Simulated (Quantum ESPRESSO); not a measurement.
The system is CuF2.

```
CELL_PARAMETERS angstrom
2.59395 -1.59014 0.00000
2.59395 1.59014 0.00000
-0.00255 0.00000 3.65801
ATOMIC_POSITIONS crystal
Cu 0.00000 0.00000 0.00000
F 0.68790 0.68790 0.28890
F 0.31210 0.31210 0.71110
```

The cell comes from a database or a generator and needn't be the stable form of this composition.

Base run:

| Property | Result |
| --- | --- |
| Program | Quantum ESPRESSO 7.5 |
| Functional | RPBE |
| Potentials or basis | unnamed-code NC SR PBE |
| Cutoff | 1320 eV |
| Density cutoff | 5279 eV |
| k mesh | 7 × 7 × 5 |
| Occupations | gaussian, width 0.05 eV |
| Spin | collinear spin, ferromagnetic start |
| Starting moments | [1.0, 0.0, 0.0] μB |
| Hubbard terms | Cu d U = 3 eV |

Its results: band gap on the k mesh 0.94 eV, indirect (least direct gap 1.30 eV); pressure 15.8 GPa; net moment 1.00 μB per cell; site moments Cu +0.74; F +0.12 μB; largest force 1.559 eV/Å.

The run is repeated on the same cell with these changes: functional from RPBE to PBE. What comes out?

Band gap on the k mesh 0.86 eV, indirect (least direct gap 1.24 eV); pressure 9.8 GPa; net moment 1.00 μB per cell; site moments Cu +0.74; F +0.12 μB; largest force 1.602 eV/Å.

PBE binds more tightly than RPBE, so the same cell stands under less pressure.

Caveats: an odd mesh through Γ misses points on the zone boundary, where band edges often lie; a cell with one magnetic atom can't hold antiferromagnetic order, which such compounds often take; the potentials were made for another functional, which shifts forces and pressure (some runs); forces of over 1 eV/Å show positions far from the minimum, so gaps and moduli don't describe the material at rest (some runs).

Wall time of the runs with 3 atoms in the input: PBE+U single point, 2.8 min; RPBE+U single point, 2.8 min. They ran on 2 MPI ranks of Arm Neoverse N1. Launch command: `OMP_NUM_THREADS=1 mpirun -n 2 pw.x -nk 2 -in pw.in > pw.out`. The times give a sense of scale, and aren't a controlled comparison. The hosts were shared with other jobs.
